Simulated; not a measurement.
Crystal: AgAu.

```xyz
2
Lattice="2.9180 0.0000 0.0000 0.0000 2.9180 0.0000 0.0000 0.0000 4.1895" Properties=species:S:1:pos:R:3 pbc="T T T"
Ag    0.0000    0.0000    0.0000
Au    1.4590    1.4590    2.0948
```

The cell was built by a generator and needn't be a form met in nature.

* Program: an electronic-structure code
* Task: relaxation of cell and atoms
* Functional: HSEsol
* Potentials or basis: built-in PAW
* Cutoff: 420 eV (not typed: the program's choice for these potentials)
* k mesh: 5 × 5 × 3
* Occupations: fermi-dirac, width 0.05 eV
* Spin: no spin polarisation

At the start: volume 17.84 Å³/atom.

Problem. How do energy, volume and symmetry change on relaxing?

Solution. It ends after 5 steps and the volume is 16.86 Å³/atom (-5.5 %); space group P4/mmm (No. 123, to 0.05 Å).

The path:
```tsv
step	energy change (eV)	largest force (eV/Å)	volume (Å³)
1	0.0000	0.0000	35.67
2	-0.0418	0.0000	34.07
3	-0.0435	0.0000	33.74
4	-0.0435	0.0000	33.73
5	-0.0418	0.0000	33.73
```

Final structure:
```yaml
crystal:
  lattice:
    - [2.86801, 0.00000, 0.00000]
    - [0.00000, 2.86801, 0.00000]
    - [0.00000, 0.00000, 4.10035]
  atoms:
    - { symbol: Ag, position: [0.00000, 0.00000, 0.00000] }
    - { symbol: Au, position: [0.50000, 0.50000, 0.50000] }
```

Caveat: the k mesh is coarse (spacing up to 0.50 Å⁻¹), so the values aren't converged, least of all with exact exchange; the plane-wave basis is chosen anew once the cell has moved, so the energies of steps on either side of that aren't comparable; the PAW data sets come from PBE, with cores solved anew for the run's functional, which leaves a small shift of forces and pressure.

Timing: a run of the HSEsol cell relaxation behind this (2 atoms in its input) took 42 s (wall time) on 2 threads of Arm Neoverse V2, with a peak memory of 0.75 GiB. The command was `dft run input.yaml --threads 2 --pin off --max-ram 5632MiB --backend cpu --events-out ev --progress --plain --runs-dir out`. The host was shared, so the time is rough. The program was a development build.
